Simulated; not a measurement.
# Convergence notes, G0W0 on KH (h-MgO type)

KH built on the h-MgO prototype, relaxed with r2SCAN; one-shot G0W0 without spin-orbit coupling. Simulation only: spin-unpolarised, and no claim that this is the phase found in nature.

```cif
data_structure
_symmetry_space_group_name_H-M 'P 1'
_symmetry_Int_Tables_number 1
_cell_length_a 4.7370
_cell_length_b 4.7370
_cell_length_c 5.6235
_cell_angle_alpha 90.000
_cell_angle_beta 90.000
_cell_angle_gamma 120.000
_cell_volume 109.28
loop_
_atom_site_label
_atom_site_type_symbol
_atom_site_fract_x
_atom_site_fract_y
_atom_site_fract_z
_atom_site_occupancy
K1 K 0.33333 0.66667 0.25000 1
K2 K 0.66667 0.33333 0.75000 1
H1 H 0.66667 0.33333 0.25000 1
H2 H 0.33333 0.66667 0.75000 1
```

Gaps are read over the mesh points alone. G0W0 values are finite-basis, finite-mesh values.
```
 start       potentials      frequency model   mesh  empty bands  screening cutoff (eV)  Kohn-Sham gap (eV)  G0W0 gap (eV)        rough cost
   PBE              PAW  contour deformation  6×6×2          177                     80                3.49           5.63   50 core-seconds
   PBE              PAW  contour deformation  6×6×2          411                    140                3.49           5.72    4 core-minutes
 HSE06              PAW  contour deformation  6×6×2          411                    140                4.46           6.38   12 core-minutes
   LDA              PAW  contour deformation  6×6×2          411                    140                3.14           5.53    4 core-minutes
r2SCAN              PAW  contour deformation  6×6×2          411                    140                3.72           5.96    5 core-minutes
   PBE              PAW     Godby-Needs pole  6×6×2          411                    140                3.49           5.94    8 core-minutes
   PBE              PAW  contour deformation  6×6×4          177                     80                3.49           5.65  110 core-seconds
   PBE  norm-conserving  contour deformation  6×6×2          411                    140                3.49           5.71    7 core-minutes
```

The quasiparticle gap on this mesh is 5.72 eV (H to M), against 3.49 eV from PBE: +2.23 eV. Renormalisation factors Z lie between 0.72 and 0.83.

Raising bands and cutoff together moves the gap by +0.09 eV (80 to 140 eV); the last step is still large, so the basis limit isn't reached. Starting from HSE06 (4.46 eV against PBE's 3.49 eV) gives 6.38 eV, +0.66 eV from G0W0@PBE at the same screening cutoff. Starting from LDA (3.14 eV against PBE's 3.49 eV) gives 5.53 eV, -0.19 eV from G0W0@PBE at the same screening cutoff. Starting from r2SCAN (3.72 eV against PBE's 3.49 eV) gives 5.96 eV, +0.24 eV from G0W0@PBE at the same screening cutoff. The Godby-Needs plasmon pole differs from contour deformation by +0.22 eV. A 6×6×4 mesh in place of 6×6×2 changes the opening over PBE by +0.02 eV (the gap on the mesh by +0.02 eV). Norm-conserving potentials (wave cutoff 980 eV against 420 eV) shift the quasiparticle gap by -0.01 eV and the PBE gap by 0.00 eV. r2SCAN runs take a wave cutoff of 500 eV.

Hardware used for the timed runs behind this: 2 threads of Intel Xeon 6975P-C (Granite Rapids). The hosts were shared, and the program was a development build.
